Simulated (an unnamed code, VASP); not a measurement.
**One calculation of W3C4, two programs**

The input INCAR:

```
PREC = Accurate
ENCUT = 520
EDIFF = 1E-6
ISMEAR = 1
SIGMA = 0.1
LREAL = F
LASPH = T
NELM = 100
ALGO = Fast
ISIF = 2
LWAVE = F
LCHARG = F
LDIPOL = T
IDIPOL = 3
DIPOL = 0.5 0.5 0.341
GGA = PE
NBANDS = 38
```

KPOINTS

```
Automatic mesh
0
Gamma
  21 21 1
```

The input POSCAR:

```
W3C4
1.0
    1.4602435473      2.5292160153      0.0000000000
   -2.9204870946      0.0000000000      0.0000000000
    0.0000000000      0.0000000000     29.3328597884
C W
4 3
Direct
    0.6666666667      0.3333333333      0.2045487567
    0.6666666667      0.3333333333      0.2935517191
    0.6666666667      0.3333333333      0.3884533677
    0.6666666667      0.3333333333      0.4803453939
    0.0000000000      0.0000000000      0.2418923462
    0.0000000000      0.0000000000      0.3410300747
    0.0000000000      0.0000000000      0.4393195672
```

Input for the unnamed code:

```yaml
crystal:
  lattice:
    - [1.4602435473, 2.5292160153, 0.0]
    - [-2.9204870946, 0.0, 0.0]
    - [0.0, 0.0, 29.3328597884]
  atoms:
    - { symbol: C, position: [0.6666666667, 0.3333333333, 0.2045487567] }
    - { symbol: W, position: [0.0, 0.0, 0.2418923462] }
    - { symbol: C, position: [0.6666666667, 0.3333333333, 0.2935517191] }
    - { symbol: W, position: [0.0, 0.0, 0.3410300747] }
    - { symbol: C, position: [0.6666666667, 0.3333333333, 0.3884533677] }
    - { symbol: W, position: [0.0, 0.0, 0.4393195672] }
    - { symbol: C, position: [0.6666666667, 0.3333333333, 0.4803453939] }
basis:
  ecutwfc: 420
kpoints:
  mp_grid: { grid: [21, 21, 1] }
hamiltonian:
  xc: pbe
  pseudopotentials: { kind: paw, paw: { folder: soft_1 } }
scf:
  occupations: { method: methfessel_paxton, width: 0.1 }
  n_extra_bands: 8
  max_iter: 160
output:
  forces: true
  eigenvalues: true
  write_density: true
  write_potential: true
  elf: true
  volumetric_format: npy
efield:
  axis: 3
  dipole_correction: true
```

Alike in both runs: task single point; functional PBE; k mesh 21 × 21 × 1; occupations methfessel-paxton of order 1, width 0.1 eV; no spin polarisation.

|  | VASP | unnamed code |
| --- | --- | --- |
| version | VASP 6.6.1 | unnamed code |
| potentials or method | VASP PAW PBE potentials, release 64 (C, W_sv) | scalar-relativistic, plane waves, PAW |
| plane-wave cutoff (eV) | 520 | 420 |
| valence electrons in the cell | 58 | 58 |

|  | VASP | unnamed code | unnamed code less VASP |
| --- | --- | --- | --- |
| gap on the k mesh at the Fermi level (eV) | none | none | - |
| rms of the force components (eV/Å) | 0.685 | 0.698 | +0.0133 |

A gap of «none» marks a metal or a gap that the smearing closes. The unnamed code warned: «xc_potential_rough_in_thin_density».

Spin-orbit coupling is left out, which matters for the levels of W.

Run times:

|  | unnamed code | VASP |
| --- | --- | --- |
| wall time | 14 s | not given |
| run on | 4 threads | 1 core |
| processor | Intel Xeon Platinum 8259CL (Skylake/Cascade Lake) | Intel Xeon Platinum 8488C (Sapphire Rapids) |
| launch command | `dft run input.yaml --threads 4 --pin off --max-ram 10240MiB --backend cpu --events-out ev --progress --plain --runs-dir out` | `mpirun -np 1 vasp_std > vasp.out` |

Each time is that of a single run on a host shared with other jobs, which can slow it. A run may also have computed things that aren't shown. The unnamed code was a development build. These times show the scale of the cost.
